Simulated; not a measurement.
Input for the program (plane-wave DFT, PAW):

```yaml
crystal:
  lattice:
    - [3.1018310115, 0.0, 0.0]
    - [-1.5509155058, 2.6862644542, 0.0]
    - [0.0, 0.0, 5.0436380588]
  atoms:
    - { symbol: Nb, position: [0.0, 0.0, 0.0] }
    - { symbol: "N", position: [0.3333333333, 0.6666666667, 0.25] }
    - { symbol: Nb, position: [0.0, 0.0, 0.5] }
    - { symbol: "N", position: [0.6666666667, 0.3333333333, 0.75] }
basis:
  ecutwfc: 420
kpoints:
  mp_grid: { grid: [12, 12, 9] }
hamiltonian:
  xc: pbesol
scf:
  occupations: { method: gaussian, width: 0.1 }
output:
  forces: true
  stress: true
  eigenvalues: true
  populations: true
relax:
  adjacent_minimum: "off"
  f_tol: 0.01
  max_steps: 45
  cell: { stress_tol: 0.05 }
```

Run as
```bash
dft run input.yaml --threads 1 --pin off --max-ram 2560MiB --backend cpu --events-out ev --progress --plain --runs-dir out
```

Computed with an electronic-structure code, DFT PBEsol, scalar-relativistic, plane waves, PAW.

Part of what the program printed, abridged:

```
Pseudopotentials: kind: paw
Pseudopotential: Nb, paw, valence charge 13, recommended cutoff 420 eV (normal)
Pseudopotential: N, paw, valence charge 5, recommended cutoff 420 eV (normal)
Functional definition: PBEsol
Crystal: 4 atoms, lattice volume = 42.025 Å³
Basis set: ecut = 420 eV, 833 PW (Γ), exchange–correlation on 48×48×72 points (8 copies of the dense FFT grid, shifted against one another)
Bands: 22, of which v1, the nominal top of the filled ones, is band 18 counted from 1 (17 counted from 0)
Symmetry: 24 space group operations
Space group: P63/mmc (ITA 194), of the structure as read, at distance tolerance 3.5e-5 Å
k-points: 95 of 1296
Initial density: superposition of atomic densities (neutral atoms: chi_scale 0, normalization atom), corrected by the library's trained network
Initial wavefunctions: pseudopotential atomic-orbital guess
Functional: x = pbesol(κ = 0.804, μ = 0.12345679), c = pbesol(β = 0.046)
SCF iter   1: F=—  HF=-9751.141044 eV  |F-HF|=—  |Δ(HF+E_count)|=         —  Δρ=1.42e-2  dr2=5.25e-2  ethr=1.77e-3  ⟨swp⟩=5.1  Hψ=9346  notcnv=0
SCF iter   2: F=—  HF=-9751.129744 eV  |F-HF|=—  |Δ(HF+E_count)|=   1.13e-2  Δρ=6.56e-3  dr2=9.71e-3  ethr=1.46e-4  ⟨swp⟩=1.0  Hψ=2855  notcnv=0
SCF iter   3: F=—  HF=-9751.127305 eV  |F-HF|=—  |Δ(HF+E_count)|=   2.44e-3  Δρ=1.38e-3  dr2=5.18e-4  ethr=2.70e-5  ⟨swp⟩=2.0  Hψ=2732  notcnv=0
SCF iter   4: F=—  HF=-9751.127196 eV  |F-HF|=—  |Δ(HF+E_count)|=   1.09e-4  Δρ=2.22e-4  dr2=1.76e-5  ethr=1.44e-6  ⟨swp⟩=2.4  Hψ=2961  notcnv=0
SCF iter   5: F=—  HF=-9751.127220 eV  |F-HF|=—  |Δ(HF+E_count)|=   2.33e-5  Δρ=5.23e-5  dr2=1.01e-6  ethr=4.89e-8  ⟨swp⟩=2.3  Hψ=2737  notcnv=0
SCF iter   6: F=-9751.127220 eV  HF=-9751.127220 eV  |F-HF|=2.02e-9  |Δ(HF+E_count)|=   7.61e-8  Δρ=8.07e-6  dr2=2.00e-8  ethr=2.78e-10  ⟨swp⟩=5.2  Hψ=8181  notcnv=0
SCF 1 converged in 6 iterations: F = -9751.127220 eV  dr2 = 2.00e-8
relax step   1: F+E_penalty+E_count = -9751.12721976 eV  Δ(F+E_penalty+E_count) = +0.000e0 eV  max|allowed force component| = 1.897e-16 eV/Å  Δτ_max = 0.0000 Å  P = +18.525 GPa  Ω = 42.025 Å³  (6 SCF iters, dr2 threshold 1.00e-7 eV, accepted)
Crystal: 4 atoms, lattice volume = 43.304 Å³
Basis set: ecut = 420 eV, 845 PW (Γ), exchange–correlation on 48×48×72 points (8 copies of the dense FFT grid, shifted against one another)
Initial density: handed on by an earlier stage of this run
Initial wavefunctions: those handed on with the density
SCF iter   1: F=—  HF=-9751.762684 eV  |F-HF|=—  |Δ(HF+E_count)|=         —  Δρ=1.35e-2  dr2=8.68e-2  ethr=2.37e-4  ⟨swp⟩=1.0  Hψ=13811  notcnv=0
SCF iter   2: F=—  HF=-9751.742409 eV  |F-HF|=—  |Δ(HF+E_count)|=   2.03e-2  Δρ=6.84e-3  dr2=2.46e-2  ethr=2.37e-4  ⟨swp⟩=1.8  Hψ=2664  notcnv=0
SCF iter   3: F=—  HF=-9751.733781 eV  |F-HF|=—  |Δ(HF+E_count)|=   8.63e-3  Δρ=1.36e-3  dr2=9.47e-4  ethr=6.83e-5  ⟨swp⟩=2.6  Hψ=3372  notcnv=0
SCF iter   4: F=—  HF=-9751.733524 eV  |F-HF|=—  |Δ(HF+E_count)|=   2.57e-4  Δρ=3.14e-4  dr2=2.68e-5  ethr=2.63e-6  ⟨swp⟩=2.6  Hψ=3465  notcnv=0
SCF iter   5: F=—  HF=-9751.733548 eV  |F-HF|=—  |Δ(HF+E_count)|=   2.41e-5  Δρ=4.91e-5  dr2=7.19e-7  ethr=7.43e-8  ⟨swp⟩=1.5  Hψ=2563  notcnv=0
SCF iter   6: F=-9751.733548 eV  HF=-9751.733548 eV  |F-HF|=6.46e-9  |Δ(HF+E_count)|=   1.85e-7  Δρ=9.15e-6  dr2=3.57e-8  ethr=1.11e-9  ⟨swp⟩=5.1  Hψ=8575  notcnv=0
SCF 2 converged in 6 iterations: F = -9751.733548 eV  dr2 = 3.57e-8
relax step   2: F+E_penalty+E_count = -9751.73354830 eV  Δ(F+E_penalty+E_count) = -6.063e-1 eV  max|allowed force component| = 1.850e-16 eV/Å  Δτ_max = 0.0000 Å  P = +3.212 GPa  Ω = 43.304 Å³  energy of the carried Pulay correction = -3.451e-3 eV  (6 SCF iters, dr2 threshold 4.00e-7 eV, accepted)
Crystal: 4 atoms, lattice volume = 43.105 Å³
Basis set: ecut = 420 eV, 835 PW (Γ), exchange–correlation on 48×48×72 points (8 copies of the dense FFT grid, shifted against one another)
SCF iter   1: F=—  HF=-9752.300283 eV  |F-HF|=—  |Δ(HF+E_count)|=         —  Δρ=1.27e-2  dr2=8.29e-2  ethr=2.29e-4  ⟨swp⟩=1.0  Hψ=14464  notcnv=0
SCF iter   2: F=—  HF=-9752.279543 eV  |F-HF|=—  |Δ(HF+E_count)|=   2.07e-2  Δρ=7.35e-3  dr2=3.03e-2  ethr=2.29e-4  ⟨swp⟩=1.0  Hψ=2091  notcnv=0
SCF iter   3: F=—  HF=-9752.267857 eV  |F-HF|=—  |Δ(HF+E_count)|=   1.17e-2  Δρ=1.19e-3  dr2=4.98e-4  ethr=8.41e-5  ⟨swp⟩=2.9  Hψ=3611  notcnv=0
SCF iter   4: F=—  HF=-9752.267746 eV  |F-HF|=—  |Δ(HF+E_count)|=   1.11e-4  Δρ=3.36e-4  dr2=2.83e-5  ethr=1.38e-6  ⟨swp⟩=2.3  Hψ=3044  notcnv=0
SCF iter   5: F=—  HF=-9752.267706 eV  |F-HF|=—  |Δ(HF+E_count)|=   3.99e-5  Δρ=5.40e-5  dr2=5.99e-7  ethr=7.87e-8  ⟨swp⟩=2.2  Hψ=3068  notcnv=0
SCF iter   6: F=-9752.267706 eV  HF=-9752.267706 eV  |F-HF|=1.07e-9  |Δ(HF+E_count)|=   2.23e-7  Δρ=7.47e-6  dr2=1.37e-8  ethr=1.11e-9  ⟨swp⟩=5.4  Hψ=8616  notcnv=0
SCF 3 converged in 6 iterations: F = -9752.267706 eV  dr2 = 1.37e-8
relax step   3: F+E_penalty+E_count = -9752.26770615 eV  Δ(F+E_penalty+E_count) = -5.342e-1 eV  max|allowed force component| = 7.401e-17 eV/Å  Δτ_max = 0.0000 Å  P = -0.490 GPa  Ω = 43.105 Å³  energy of the carried Pulay correction = -2.900e-3 eV  (6 SCF iters, dr2 threshold 4.00e-7 eV, accepted)
Crystal: 4 atoms, lattice volume = 42.264 Å³
Basis set: ecut = 420 eV, 799 PW (Γ), exchange–correlation on 48×48×72 points (8 copies of the dense FFT grid, shifted against one another)
SCF iter   1: F=—  HF=-9752.548675 eV  |F-HF|=—  |Δ(HF+E_count)|=         —  Δρ=1.09e-2  dr2=5.89e-2  ethr=1.63e-4  ⟨swp⟩=1.0  Hψ=14784  notcnv=0
SCF iter   2: F=—  HF=-9752.533470 eV  |F-HF|=—  |Δ(HF+E_count)|=   1.52e-2  Δρ=6.32e-3  dr2=2.24e-2  ethr=1.63e-4  ⟨swp⟩=1.0  Hψ=2092  notcnv=0
SCF iter   3: F=—  HF=-9752.524505 eV  |F-HF|=—  |Δ(HF+E_count)|=   8.96e-3  Δρ=1.03e-3  dr2=2.93e-4  ethr=6.22e-5  ⟨swp⟩=3.0  Hψ=3692  notcnv=0
SCF iter   4: F=—  HF=-9752.524170 eV  |F-HF|=—  |Δ(HF+E_count)|=   3.35e-4  Δρ=1.19e-4  dr2=4.25e-6  ethr=8.14e-7  ⟨swp⟩=2.8  Hψ=3792  notcnv=0
SCF iter   5: F=-9752.524170 eV  HF=-9752.524170 eV  |F-HF|=2.66e-8  |Δ(HF+E_count)|=   1.88e-7  Δρ=2.42e-5  dr2=1.73e-7  ethr=1.18e-8  ⟨swp⟩=2.8  Hψ=3542  notcnv=0
SCF iter   6: F=-9752.524170 eV  HF=-9752.524170 eV  |F-HF|=1.79e-9  |Δ(HF+E_count)|=   6.54e-9  Δρ=4.76e-6  dr2=9.70e-9  ethr=4.79e-10  ⟨swp⟩=2.5  Hψ=7655  notcnv=0
the search or the solves at the SCF's close seem to have found levels that the self-consistency loop had missed (the run counts 1). By its estimate they hold under 1e-12 electrons; where the run keeps them, the occupations were computed again with them
SCF 4 converged in 6 iterations: F = -9752.524170 eV  dr2 = 9.70e-9
relax step   4: F+E_penalty+E_count = -9752.52417018 eV  Δ(F+E_penalty+E_count) = -2.565e-1 eV  max|allowed force component| = 3.331e-16 eV/Å  Δτ_max = 0.0000 Å  P = +1.391 GPa  Ω = 42.264 Å³  energy of the carried Pulay correction = -6.037e-4 eV  (6 SCF iters, dr2 threshold 4.00e-7 eV, accepted)
Crystal: 4 atoms, lattice volume = 42.372 Å³
Basis set: ecut = 420 eV, 811 PW (Γ), exchange–correlation on 48×48×72 points (8 copies of the dense FFT grid, shifted against one another)
SCF iter   1: F=—  HF=-9752.524808 eV  |F-HF|=—  |Δ(HF+E_count)|=         —  Δρ=5.30e-4  dr2=1.22e-4  ethr=4.02e-7  ⟨swp⟩=2.5  Hψ=12495  notcnv=0
SCF iter   2: F=—  HF=-9752.524521 eV  |F-HF|=—  |Δ(HF+E_count)|=   2.88e-4  Δρ=1.91e-4  dr2=1.61e-5  ethr=3.39e-7  ⟨swp⟩=2.0  Hψ=2548  notcnv=0
SCF iter   3: F=—  HF=-9752.524517 eV  |F-HF|=—  |Δ(HF+E_count)|=   3.41e-6  Δρ=4.27e-5  dr2=4.10e-7  ethr=4.47e-8  ⟨swp⟩=2.0  Hψ=2917  notcnv=0
SCF iter   4: F=-9752.524517 eV  HF=-9752.524517 eV  |F-HF|=4.29e-9  |Δ(HF+E_count)|=   4.60e-8  Δρ=5.83e-6  dr2=1.35e-8  ethr=1.14e-9  ⟨swp⟩=2.6  Hψ=3809  notcnv=0
SCF iter   5: F=-9752.524517 eV  HF=-9752.524517 eV  |F-HF|=5.33e-10  |Δ(HF+E_count)|=  4.04e-10  Δρ=1.59e-6  dr2=1.06e-9  ethr=3.75e-11  ⟨swp⟩=2.0  Hψ=2959  notcnv=0
SCF iter   6: F=-9752.524517 eV  HF=-9752.524517 eV  |F-HF|=2.00e-11  |Δ(HF+E_count)|=  1.16e-10  Δρ=3.49e-7  dr2=6.15e-11  ethr=2.95e-12  ⟨swp⟩=1.0  Hψ=5043  notcnv=0
SCF 5 converged in 6 iterations: F = -9752.524517 eV  dr2 = 6.15e-11
relax step   5: F+E_penalty+E_count = -9752.52451724 eV  Δ(F+E_penalty+E_count) = -3.471e-4 eV  max|allowed force component| = 4.903e-16 eV/Å  Δτ_max = 0.0000 Å  P = +0.496 GPa  Ω = 42.372 Å³  energy of the carried Pulay correction = -8.988e-4 eV  (6 SCF iters, dr2 threshold 4.00e-7 eV, accepted)
Crystal: 4 atoms, lattice volume = 42.431 Å³
SCF iter   1: F=—  HF=-9752.524732 eV  |F-HF|=—  |Δ(HF+E_count)|=         —  Δρ=3.02e-4  dr2=4.02e-5  ethr=1.32e-7  ⟨swp⟩=2.8  Hψ=12553  notcnv=0
SCF iter   2: F=—  HF=-9752.524456 eV  |F-HF|=—  |Δ(HF+E_count)|=   2.76e-4  Δρ=1.08e-4  dr2=5.28e-6  ethr=1.12e-7  ⟨swp⟩=2.0  Hψ=2547  notcnv=0
SCF iter   3: F=-9752.524455 eV  HF=-9752.524455 eV  |F-HF|=5.68e-8  |Δ(HF+E_count)|=   1.25e-6  Δρ=2.45e-5  dr2=1.71e-7  ethr=1.47e-8  ⟨swp⟩=2.0  Hψ=2751  notcnv=0
SCF iter   4: F=-9752.524455 eV  HF=-9752.524455 eV  |F-HF|=6.91e-11  |Δ(HF+E_count)|=   3.52e-8  Δρ=3.32e-6  dr2=3.41e-9  ethr=4.74e-10  ⟨swp⟩=2.7  Hψ=3764  notcnv=0
SCF iter   5: F=-9752.524455 eV  HF=-9752.524455 eV  |F-HF|=1.64e-11  |Δ(HF+E_count)|=  7.28e-12  Δρ=6.39e-7  dr2=1.72e-10  ethr=9.47e-12  ⟨swp⟩=1.2  Hψ=2288  notcnv=0
SCF iter   6: F=-9752.524455 eV  HF=-9752.524455 eV  |F-HF|=7.28e-12  |Δ(HF+E_count)|=  1.82e-12  Δρ=1.65e-7  dr2=1.36e-11  ethr=1.00e-12  ⟨swp⟩=1.0  Hψ=4563  notcnv=0
SCF 6 converged in 6 iterations: F = -9752.524455 eV  dr2 = 1.36e-11
relax step   6: F+E_penalty+E_count = -9752.52445488 eV  Δ(F+E_penalty+E_count) = +6.236e-5 eV  max|allowed force component| = 2.868e-16 eV/Å  Δτ_max = 0.0000 Å  P =  0.000 GPa  Ω = 42.431 Å³  energy of the carried Pulay correction = -1.060e-3 eV  (6 SCF iters, dr2 threshold 4.00e-7 eV, accepted)
Basis set: ecut = 420 eV, 811 PW (Γ), exchange–correlation on 40×40×80 points (8 copies of the dense FFT grid, shifted against one another)
Initial wavefunctions: pseudopotential atomic-orbital guess (no wavefunctions were taken with the density)
SCF iter   1: F=—  HF=-9752.561895 eV  |F-HF|=—  |Δ(HF+E_count)|=         —  Δρ=1.52e-3  dr2=1.55e-4  ethr=3.43e-7  ⟨swp⟩=2.7  Hψ=14082  notcnv=0
SCF iter   2: F=—  HF=-9752.562018 eV  |F-HF|=—  |Δ(HF+E_count)|=   1.23e-4  Δρ=7.81e-4  dr2=2.93e-5  ethr=3.43e-7  ⟨swp⟩=2.0  Hψ=2849  notcnv=0
SCF iter   3: F=—  HF=-9752.562102 eV  |F-HF|=—  |Δ(HF+E_count)|=   8.44e-5  Δρ=1.16e-4  dr2=9.30e-7  ethr=8.14e-8  ⟨swp⟩=2.0  Hψ=2875  notcnv=0
SCF iter   4: F=—  HF=-9752.562104 eV  |F-HF|=—  |Δ(HF+E_count)|=   1.74e-6  Δρ=7.81e-6  dr2=2.39e-8  ethr=2.58e-9  ⟨swp⟩=2.3  Hψ=2840  notcnv=0
SCF iter   5: F=—  HF=-9752.562104 eV  |F-HF|=—  |Δ(HF+E_count)|=   4.44e-9  Δρ=1.38e-6  dr2=8.21e-10  ethr=6.65e-11  ⟨swp⟩=2.9  Hψ=3652  notcnv=0
SCF iter   6: F=-9752.562104 eV  HF=-9752.562104 eV  |F-HF|=7.28e-12  |Δ(HF+E_count)|=  1.62e-10  Δρ=2.47e-7  dr2=2.58e-11  ethr=1.00e-12  ⟨swp⟩=5.0  Hψ=8024  notcnv=0
SCF 7 converged in 6 iterations: F = -9752.562104 eV  dr2 = 2.58e-11
Crystal: 4 atoms, lattice volume = 42.523 Å³
Basis set: ecut = 420 eV, 835 PW (Γ), exchange–correlation on 40×40×80 points (8 copies of the dense FFT grid, shifted against one another)
SCF iter   1: F=—  HF=-9752.563312 eV  |F-HF|=—  |Δ(HF+E_count)|=         —  Δρ=8.26e-4  dr2=3.30e-4  ethr=8.82e-7  ⟨swp⟩=2.2  Hψ=12645  notcnv=0
SCF iter   2: F=—  HF=-9752.563270 eV  |F-HF|=—  |Δ(HF+E_count)|=   4.26e-5  Δρ=3.49e-4  dr2=6.69e-5  ethr=8.82e-7  ⟨swp⟩=2.2  Hψ=2619  notcnv=0
SCF iter   3: F=—  HF=-9752.563247 eV  |F-HF|=—  |Δ(HF+E_count)|=   2.32e-5  Δρ=9.15e-5  dr2=5.30e-6  ethr=1.86e-7  ⟨swp⟩=2.1  Hψ=2716  notcnv=0
SCF iter   4: F=-9752.563244 eV  HF=-9752.563245 eV  |F-HF|=5.72e-8  |Δ(HF+E_count)|=   2.03e-6  Δρ=2.15e-5  dr2=1.30e-7  ethr=1.47e-8  ⟨swp⟩=2.2  Hψ=2948  notcnv=0
SCF iter   5: F=-9752.563244 eV  HF=-9752.563244 eV  |F-HF|=2.60e-10  |Δ(HF+E_count)|=   3.32e-8  Δρ=3.06e-6  dr2=1.85e-9  ethr=3.62e-10  ⟨swp⟩=2.0  Hψ=2962  notcnv=0
SCF iter   6: F=-9752.563244 eV  HF=-9752.563244 eV  |F-HF|=5.46e-12  |Δ(HF+E_count)|=  3.71e-10  Δρ=3.58e-7  dr2=1.84e-11  ethr=5.14e-12  ⟨swp⟩=1.1  Hψ=6050  notcnv=0
SCF 8 converged in 6 iterations: F = -9752.563244 eV  dr2 = 1.84e-11
relax step   8: F+E_penalty+E_count = -9752.56324449 eV  Δ(F+E_penalty+E_count) = -1.141e-3 eV  max|allowed force component| = 1.480e-16 eV/Å  Δτ_max = 0.0000 Å  P = -0.012 GPa  Ω = 42.523 Å³  energy of the carried Pulay correction = -2.234e-4 eV  (6 SCF iters, dr2 threshold 4.00e-7 eV, accepted)
Crystal: 4 atoms, lattice volume = 42.517 Å³
SCF iter   1: F=—  HF=-9752.563255 eV  |F-HF|=—  |Δ(HF+E_count)|=         —  Δρ=8.22e-5  dr2=3.25e-6  ethr=5.12e-9  ⟨swp⟩=3.1  Hψ=13241  notcnv=0
SCF iter   2: F=—  HF=-9752.563283 eV  |F-HF|=—  |Δ(HF+E_count)|=   2.75e-5  Δρ=4.62e-5  dr2=1.18e-6  ethr=5.12e-9  ⟨swp⟩=2.3  Hψ=3301  notcnv=0
SCF iter   3: F=-9752.563282 eV  HF=-9752.563283 eV  |F-HF|=1.05e-8  |Δ(HF+E_count)|=   4.61e-7  Δρ=7.28e-6  dr2=2.15e-8  ethr=3.27e-9  ⟨swp⟩=2.8  Hψ=3585  notcnv=0
SCF iter   4: F=-9752.563282 eV  HF=-9752.563283 eV  |F-HF|=2.84e-10  |Δ(HF+E_count)|=   6.28e-9  Δρ=1.74e-6  dr2=8.07e-10  ethr=5.98e-11  ⟨swp⟩=2.5  Hψ=3271  notcnv=0
SCF iter   5: F=-9752.563283 eV  HF=-9752.563283 eV  |F-HF|=0.00e0  |Δ(HF+E_count)|=  9.46e-11  Δρ=3.42e-7  dr2=2.99e-11  ethr=2.24e-12  ⟨swp⟩=2.0  Hψ=2967  notcnv=0
SCF iter   6: F=-9752.563283 eV  HF=-9752.563283 eV  |F-HF|=3.64e-12  |Δ(HF+E_count)|=  5.46e-12  Δρ=6.09e-8  dr2=1.57e-12  ethr=1.00e-12  ⟨swp⟩=1.0  Hψ=4560  notcnv=0
SCF 9 converged in 6 iterations: F = -9752.563283 eV  dr2 = 1.57e-12
relax step   9: F+E_penalty+E_count = -9752.56328250 eV  Δ(F+E_penalty+E_count) = -3.801e-5 eV  max|allowed force component| = 3.331e-16 eV/Å  Δτ_max = 0.0000 Å  P = -0.003 GPa  Ω = 42.517 Å³  energy of the carried Pulay correction = -2.077e-4 eV  (6 SCF iters, dr2 threshold 1.39e-7 eV, accepted)
SCF iter   1: F=—  HF=-9752.563409 eV  |F-HF|=—  |Δ(HF+E_count)|=         —  Δρ=2.95e-5  dr2=2.26e-8  ethr=2.37e-8  ⟨swp⟩=3.3  Hψ=15485  notcnv=0
SCF iter   2: F=—  HF=-9752.563440 eV  |F-HF|=—  |Δ(HF+E_count)|=   3.11e-5  Δρ=1.51e-5  dr2=5.45e-9  ethr=6.29e-11  ⟨swp⟩=2.0  Hψ=3262  notcnv=0
SCF iter   3: F=—  HF=-9752.563440 eV  |F-HF|=—  |Δ(HF+E_count)|=   4.85e-8  Δρ=9.08e-7  dr2=7.24e-11  ethr=1.51e-11  ⟨swp⟩=2.0  Hψ=2825  notcnv=0
SCF iter   4: F=-9752.563440 eV  HF=-9752.563440 eV  |F-HF|=1.82e-12  |Δ(HF+E_count)|=  8.37e-11  Δρ=1.34e-7  dr2=3.56e-12  ethr=1.00e-12  ⟨swp⟩=1.3  Hψ=2142  notcnv=0
SCF iter   5: F=-9752.563440 eV  HF=-9752.563440 eV  |F-HF|=3.64e-12  |Δ(HF+E_count)|=  3.64e-12  Δρ=5.84e-8  dr2=9.98e-13  ethr=1.00e-12  ⟨swp⟩=1.0  Hψ=2090  notcnv=0
SCF iter   6: F=-9752.563440 eV  HF=-9752.563440 eV  |F-HF|=1.82e-12  |Δ(HF+E_count)|=  3.64e-12  Δρ=2.13e-8  dr2=1.33e-13  ethr=1.00e-12  ⟨swp⟩=1.0  Hψ=2090  notcnv=0
SCF iter   7: F=-9752.563440 eV  HF=-9752.563440 eV  |F-HF|=1.82e-12  |Δ(HF+E_count)|=    0.00e0  Δρ=7.60e-9  dr2=1.06e-14  ethr=1.00e-12  ⟨swp⟩=1.0  Hψ=2090  notcnv=0
SCF iter   8: F=-9752.563440 eV  HF=-9752.563440 eV  |F-HF|=0.00e0  |Δ(HF+E_count)|=    0.00e0  Δρ=3.24e-9  dr2=3.86e-15  ethr=1.00e-12  ⟨swp⟩=1.9  Hψ=4737  notcnv=0
SCF 10 converged in 8 iterations: F = -9752.563440 eV  dr2 = 3.86e-15
SCF converged after 8 iterations
Free energy (F): -9752.563440 eV
Harris-Foulkes:  -9752.563440 eV  (|F-HF|=0.00e0)
Internal energy: -9752.556075 eV  (E = F + TS)
E sigma→0 (E₀):  -9752.559757 eV
Entropy (-TS):   -0.007365 eV (-1.841 meV/atom)
Fermi energy:    19.337074 eV
--- Per-component energies (eV) ---
  E_band       = -27.696307
  E_kinetic    = 1056.272299
  E_local      = -1467.061801  (includes V_loc(G=0)·N_el)
  E_nonlocal   = 330.850858
  E_hartree    = 443.957338
  E_xc         = -471.376135
  E_vxc        = -581.606311  (∫ρ·V_xc dr)
  E_paw        = -6279.140170  (= ΣΔE_a)
  E_vpaw       = -254.066215  (= ΣTr[D̂ρ^β])
  E_aug_tail   = 0.000186  (compensation charges beyond the density's cutoff)
  E_ewald      = -3366.492265
  E_core_change = 0.433616  (= ΣΔE_core)
  E_smearing   = -0.007365  (= −TS)
--- Forces (eV/Å), atoms counted from 1 ---
  atom   1  Nb     0.00000000     0.00000000     0.00000000
  atom   2  N      0.00000000     0.00000000     0.00000000
  atom   3  Nb     0.00000000     0.00000000     0.00000000
  atom   4  N      0.00000000     0.00000000     0.00000000
--- Stress (GPa, compression-positive) ---
       -0.012946       0.000000       0.000000
        0.000000      -0.012946       0.000000
        0.000000       0.000000       0.015790
  P = ⅓ Tr σ = -0.0034 GPa (-0.034 kbar)
--- Band table (eV; the first three rows and the last of 95) ---
  k-point 0: bands = ["-35.9826", "-35.8793", "-12.7937", "-11.7186", "-11.4869", "-11.4869", "-11.3977", "-11.3977", "2.8013", "4.9784", "11.5253", "14.6863", "14.6863", "15.4200", "16.3694", "17.6920", "17.6920", "18.9660", "18.9660", "19.6641", "19.6641", "21.8427"]
  k-point 1: bands = ["-35.9795", "-35.8825", "-12.7638", "-11.7540", "-11.4843", "-11.4843", "-11.4004", "-11.4004", "2.8606", "4.8994", "11.6320", "14.7363", "14.7363", "15.1876", "16.5967", "17.4138", "17.4138", "19.2385", "19.2385", "19.7000", "19.7000", "21.5951"]
  k-point 2: bands = ["-35.9706", "-35.8916", "-12.6771", "-11.8548", "-11.4766", "-11.4766", "-11.4082", "-11.4082", "3.0318", "4.6802", "11.9331", "14.7103", "14.8851", "14.8851", "16.8957", "16.8957", "17.0745", "19.7075", "19.7075", "19.8018", "19.8018", "20.9582"]
  k-point 94: bands = ["-35.7250", "-35.7089", "-12.3714", "-12.3714", "-12.3286", "-12.3286", "-12.0089", "-11.8592", "4.6809", "4.6809", "12.5049", "12.5049", "14.1234", "14.1234", "14.2581", "14.8246", "19.0422", "19.0422", "21.8946", "21.8946", "21.9066", "22.3240"]
--- Relaxed structure (8 steps of the walk, 8 accepted, 2 SCFs on fresh bases) ---
  F+E_penalty+E_count = -9752.56343988 eV   max|allowed force component| = 5.089e-16 eV/Å   (the final SCF, on the basis selected at the relaxed cell)
  cell:  # Å, volume = 42.5175 Å³
    - [2.90614336, 0.0, 0.0]
    - [-1.45307168, 2.51679397, 0.0]
    - [0.0, 0.0, 5.81303136]
  atoms:
    - { symbol: Nb, position: [0.0, 0.0, 0.0] }
    - { symbol: N, position: [0.33333333, 0.66666666, 0.25] }
    - { symbol: Nb, position: [0.0, 0.0, 0.5] }
    - { symbol: N, position: [0.66666666, 0.33333333, 0.75] }
--- Löwdin populations: 4 sites ---
  site symbol q [e]
     0     Nb     12.3505
     1      N      5.5857
     2     Nb     12.3505
     3      N      5.5857
  spilling = 0.003544 (of n_electrons = 36.000000)
```

The relaxation met its thresholds.

Time: 2.2 min on 1 thread of Intel(R) Xeon(R) Processor @ 2.50GHz (Skylake/Cascade Lake), with other jobs on the host, peak memory 0.4 GiB.